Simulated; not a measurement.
# Rb2PtCl6: forces, levels, charges and fields

Aim: for Rb2PtCl6, a known structure type filled with other elements, at an estimated volume, find its forces and stress, its levels, and how its atoms share the electrons. The atoms and the cell stay fixed.

All numbers below are computed with an electronic-structure code (DFT, r2SCAN, no spin polarisation, plane waves, PAW).

## Step 1: The system as given

Symmetry: Fm-3m, No. 225, cubic system. Conventional cell: a = 10.147 Å, b = 10.147 Å, c = 10.147 Å, α = 90.00°, β = 90.00°, γ = 90.00°. Rb (site symmetry -43m) is surrounded by 12 Cl at 3.59 Å. Pt (site symmetry m-3m) has 6 Cl at 2.44 Å as nearest neighbours. Cl (site symmetry 4mm) has 1 Pt at 2.44 Å as nearest neighbours.

Structure file:

```
Rb Pt Cl
1.0
     0.00000    5.07329    5.07329
     5.07329    0.00000    5.07329
     5.07329    5.07329    0.00000
Rb Pt Cl
2 1 6
Direct
  0.25000 0.25000 0.25000
  0.75000 0.75000 0.75000
  0.00000 0.00000 0.00000
  0.76000 0.24000 0.24000
  0.24000 0.76000 0.24000
  0.24000 0.76000 0.76000
  0.76000 0.24000 0.76000
  0.24000 0.24000 0.76000
  0.76000 0.76000 0.24000
```

Its first density is an earlier solution for the same cell, read from a checkpoint.

## Step 2: The calculation

Contents of input.yaml:

```yaml
crystal:
  lattice:
    - [0.0, 5.07329, 5.07329]
    - [5.07329, 0.0, 5.07329]
    - [5.07329, 5.07329, 0.0]
  atoms:
    - { symbol: Rb, position: [0.25, 0.25, 0.25] }
    - { symbol: Rb, position: [0.75, 0.75, 0.75] }
    - { symbol: Pt, position: [0.0, 0.0, 0.0] }
    - { symbol: Cl, position: [0.76, 0.24, 0.24] }
    - { symbol: Cl, position: [0.24, 0.76, 0.24] }
    - { symbol: Cl, position: [0.24, 0.76, 0.76] }
    - { symbol: Cl, position: [0.76, 0.24, 0.76] }
    - { symbol: Cl, position: [0.24, 0.24, 0.76] }
    - { symbol: Cl, position: [0.76, 0.76, 0.24] }
  symmetry: { tolerance: 0.0003 }
kpoints:
  mp_grid: { grid: [5, 5, 5], shift: [0, 0, 0] }
  band_path:
    path:
      - [0.0, 0.0, 0.0]
      - [0.5, 0.0, 0.5]
      - [0.625, 0.25, 0.625]
      - [0.375, 0.375, 0.75]
      - [0.0, 0.0, 0.0]
      - [0.5, 0.5, 0.5]
      - [0.5, 0.25, 0.75]
      - [0.5, 0.0, 0.5]
    npoints: 8
magnetization:
  spin_polarized: false
scf:
  occupations: { method: fermi_dirac }
  lower_state_search: "off"
  max_iter: 200
hamiltonian:
  pseudopotentials: { kind: paw }
  xc: r2scan
basis:
  ecutwfc: 500
  fft_grid_basis: typed
output:
  forces: true
  stress: true
  eigenvalues: true
  bader: true
  populations: true
  elf: true
  write_potential: true
  volumetric_format: npy
  dos:
    e_range: [-12, 8]
    de: 0.05
    projected: { site_lists: { Cl: [Cl], Pt: [Pt], Rb: [Rb] } }
checkpoint:
  read: saved_state
```

The program printed (excerpt; [...] marks lines left out):

```text
Warning: RAYON_NUM_THREADS=1 ignored (pool sized by the plan → 1); use --threads N
[...]
Pseudopotentials: kind: paw
Pseudopotential: Rb, paw, valence charge 9, recommended cutoff 500 eV (meta_gga), Rb.paw
Pseudopotential: Pt, paw, valence charge 18, recommended cutoff 500 eV (meta_gga), Pt.paw
Pseudopotential: Cl, paw, valence charge 7, recommended cutoff 500 eV (meta_gga), Cl.paw
Functional definition: r2SCAN
[...]
Crystal: 9 atoms, lattice volume = 261.155 Å³
Basis set: ecut = 500 eV, 6615 PW (Γ), exchange–correlation on 216×216×216 points (64 copies of the dense FFT grid, shifted against one another)
Bands: 48, of which v1, the nominal top of the filled ones, is band 39 counted from 1 (38 counted from 0)
Symmetry: 48 space group operations
Space group: Fm-3m (ITA 225), of the structure as read, at distance tolerance 1.9e-3 Å
k-points: 10 of 125
[...]
SCF iter   1: F=-25606.934727 eV  HF=-25606.932897 eV  |F-HF|=1.83e-3  |Δ(HF+E_count)|=         —  Δρ=6.84e-4  dr2=3.96e-4  dr2_τ=4.73e-4  ethr=4.02e-7  ⟨swp⟩=3.6  Hψ=3544  notcnv=0
[...]
SCF iter   6: F=-25606.934904 eV  HF=-25606.934904 eV  |F-HF|=3.35e-9  |Δ(HF+E_count)|=   1.20e-7  Δρ=1.40e-6  dr2=6.43e-9  dr2_τ=3.56e-10  ethr=1.28e-10  ⟨swp⟩=14.6  Hψ=3730  notcnv=0
[...]
NSCF: frozen V_eff on 57 k-points
SCF converged after 6 iterations
Free energy (F): -25606.934904 eV
[...]
E sigma→0 (E₀):  -25606.934796 eV
Entropy (-TS):   -0.000215 eV (-0.024 meV/atom)
Fermi energy:    2.936674 eV
[...]
--- Forces (eV/Å), atoms counted from 1 ---
  atom   1  Rb     0.00000000    -0.00000000     0.00000000
  atom   2  Rb     0.00000000     0.00000000    -0.00000000
  atom   3  Pt    -0.00000000     0.00000000     0.00000000
  atom   4  Cl    -1.13179604    -0.00000000     0.00000000
  atom   5  Cl     0.00000000    -1.13179604     0.00000000
  atom   6  Cl     1.13179604     0.00000000    -0.00000000
  atom   7  Cl    -0.00000000     1.13179604     0.00000000
  atom   8  Cl     0.00000000    -0.00000000    -1.13179604
[...]
--- Stress (GPa, compression-positive) ---
       -3.668914       0.000000       0.000000
       -0.000000      -3.668914       0.000000
       -0.000000      -0.000000      -3.668914
  P = ⅓ Tr σ = -3.6689 GPa (-36.689 kbar)
--- Band table (eV; the first three rows and the last of 10) ---
[...]
--- Löwdin populations: 9 sites ---
  site symbol       q [e]
     0     Rb      8.2442
     1     Rb      8.2442
     2     Pt     16.9649
     3     Cl      7.3755
     4     Cl      7.3755
     5     Cl      7.3755
     6     Cl      7.3755
     7     Cl      7.3755
     8     Cl      7.3755
  spilling = 0.003763 (of n_electrons = 78.000000)
--- Bader charges: 9 sites ---
  site symbol  charge [e]  shift [e]
     0     Rb      0.8910     0.0000
     1     Rb      0.8910     0.0000
     2     Pt      1.0251     0.0091
     3     Cl     -0.4679     0.0015
     4     Cl     -0.4679     0.0015
     5     Cl     -0.4679     0.0015
     6     Cl     -0.4678     0.0015
     7     Cl     -0.4679     0.0015
     8     Cl     -0.4679     0.0015
  estimated error of the sums over rays = 1.4e-4 e
```

It took 67 s on 1 thread of an x86-64 CPU, shared host; peak memory 1.2 GiB.

## Step 3: Forces and stress

The largest forces, with each atom's nearest neighbour:

```csv
atom,force (eV/Å),nearest,distance (Å),direction
Cl8,1.132,Pt3,2.44,towards it
Cl5,1.132,Pt3,2.44,towards it
Cl7,1.132,Pt3,2.44,towards it
Cl4,1.132,Pt3,2.44,towards it
Cl9,1.132,Pt3,2.44,towards it
Cl6,1.132,Pt3,2.44,towards it
```

Diagonalising the stress gives -3.67, -3.67, -3.67 GPa, so P = -3.67 GPa (positive in compression).

## Step 4: The band path (bands.tsv)

From bands.tsv, levels at the corners of the path, in eV from the valence-band top on the mesh:

```csv
point,band 37,band 38,band 39,band 40,band 41
Γ,-0.09,-0.09,-0.09,2.54,2.54
X,-0.10,0.02,0.02,1.72,2.53
U,-0.23,-0.03,-0.02,1.92,2.41
K,-0.23,-0.03,-0.02,1.92,2.41
Γ,-0.09,-0.09,-0.09,2.54,2.54
L,-0.34,-0.22,-0.22,2.29,2.29
W,-0.16,-0.16,0.02,1.96,2.36
X,-0.10,0.02,0.02,1.72,2.53
```

The same bands between the corners:

```
distance (1/Å)  band 39  band 40
          0.00    -0.09     2.54
          0.15    -0.09     2.43
          0.31    -0.09     2.15
          0.46    -0.01     1.85
          0.62     0.02     1.72
          0.67     0.02     1.74
          0.73     0.01     1.78
          0.78     0.00     1.84
          0.84    -0.02     1.92
          0.93    -0.01     1.97
          1.03     0.00     2.00
          1.12    -0.01     1.97
          1.22    -0.02     1.92
          1.38    -0.10     2.17
          1.55    -0.18     2.32
          1.71    -0.12     2.45
          1.87    -0.09     2.54
          2.01    -0.11     2.50
          2.14    -0.19     2.40
          2.28    -0.23     2.32
          2.41    -0.22     2.29
          2.52    -0.16     2.24
          2.63    -0.07     2.12
          2.74     0.00     2.00
          2.85     0.02     1.96
          2.93     0.02     1.91
          3.00     0.02     1.82
          3.08     0.02     1.75
          3.16     0.02     1.72
```

## Step 5: Density of states

Counts of states in windows (eV from the Fermi level; tetrahedra), total and projected:

```csv
from,to,total,Cl p,Pt d,Rb p
-6.0,-5.0,3.76,2.10,1.13,0.00
-5.0,-4.0,8.26,3.36,4.57,0.03
-4.0,-3.0,6.01,5.78,0.03,0.02
-3.0,-2.0,4.98,4.75,0.08,0.02
-2.0,-1.0,18.52,16.20,2.12,0.04
-1.0,0.0,0.48,0.32,0.16,0.00
0.0,1.0,0.36,0.19,0.15,0.00
1.0,2.0,3.64,2.09,1.43,0.00
2.0,3.0,0.00,0.00,0.00,0.00
3.0,4.0,0.00,0.00,0.00,0.00
4.0,5.0,0.00,0.00,0.00,0.00
```

On the mesh the valence top lies at -1.00 eV and the conduction bottom at 0.81 eV on this scale.

## Step 6: Atomic charges

By element, from the tables in the log (a charge is positive for electrons lost): Löwdin charges also hold the electrons that the projection spills.

```csv
element,atoms,Bader charge (e),Bader volume (Å³),Löwdin charge (e)
Rb,2,+0.89,28.5,+0.76
Pt,1,+1.03,15.9,+1.04
Cl,6,-0.47,31.2,-0.38
```

The Löwdin projection spills 0.4 % of the electrons and depends on the orbitals chosen; where it disagrees with Bader's partition, neither is an observable.

## Step 7: Real-space fields

Maps in the plane spanned by b and c at height 0.750 along a (axes of the input's cell), one cell: b runs left to right (22 points from zero), c bottom to top (22 points), 60° apart. Near the nuclei they are pseudo-fields.

Valence density. Ten steps from '0' (0.00 e/Å³) to '9' (2.14 e/Å³), finer at the low end (step k begins (100^(k/10) - 1)/99 of the way up):
```
3455553222223444322122
3567775421124677653112
3578998642124789986311
2579989863224799998632
2468907975323699899852
2357987986422589989963
2235799986421368999974
2123578876421136899874
2112345665321113567764
2111123343221111234443
2222221222212222222222
2344432111122344432112
3466654211123566653212
3578886531124678876422
3579999752123689998642
3479968964213589779853
3468966985322479808975
4446899986421357999975
4445689986421235789875
4444467776421123567765
4444444554321112345554
3444433333222222222333
```

ELF. Ten even steps from '0' (0.01) to '9' (0.91):
```
0245531000001465200000
1578886300004899861000
3789889851006999998200
2899768995005997689810
0799825998302896028960
0289974899700698206982
0059998999820189867995
0006899999730038999996
0000378887510001689984
0000003554200000025641
0132000010000132000000
1578730000002578730000
3799986200004799985100
2799999730015899999500
1699989972005899899830
0389747996003898458961
0168834898300799726883
1027887999700389987885
1113789999820069999985
1111268999730005899874
1111013677510000278752
0111100123100000002310
```

Atoms within 0.2 Å of the plane, in fractions of b and c: Rb at (0.75, 0.75), Cl at (0.24, 0.24), Cl at (0.24, 0.76), Cl at (0.76, 0.24).

Along short contacts, where the density is least:

```csv
contact,length (Å),minimum at (fraction),density (e/Å³),ELF
Pt3–Cl4,2.435,0.50,0.558,0.41
Rb1–Cl4,3.589,0.47,0.042,0.02
```

```
fraction  Pt3–Cl4  Rb1–Cl4
     0.2     6.36     1.59
     0.3     2.46    0.432
     0.4     0.78   0.0845
     0.5    0.558   0.0424
     0.6    0.765     0.11
     0.7     1.31    0.421
     0.8     1.63     1.42
```

(Smooth valence density in e/Å³ at fractions of each contact.)

## Step 8: Outcome

| quantity | value |
| --- | --- |
| largest force | 1.132 eV/Å on Cl |
| pressure | -3.7 GPa |
| formation energy (elements from separate runs) | -1.45 eV/atom |
| gap (mesh and path) | 1.70 eV, direct |
| Bader charges | Rb +0.89, Pt +1.03, Cl -0.47 e |

In words: There is a gap of 1.70 eV, direct at the points sampled; within 0.7 eV of the edges the states project mainly on Cl p (85 %) and Pt d (14 %) below and Cl p (57 %) and Pt d (40 %) above. Spin-orbit coupling is left out, and with elements this heavy it can move the gap by tenths of an eV. At the density minimum between Rb and Cl (3.59 Å) the ELF is 0.02 and the density 0.04 e/Å³, a closed-shell (ionic or weak) contact. Set against separate runs on the elements (Rb bcc, Pt fcc, Cl2 molecule), it forms at -1.45 eV per atom, so it holds against falling apart into elements. The atoms are not at rest: the largest force, 1.13 eV/Å, acts on Cl.
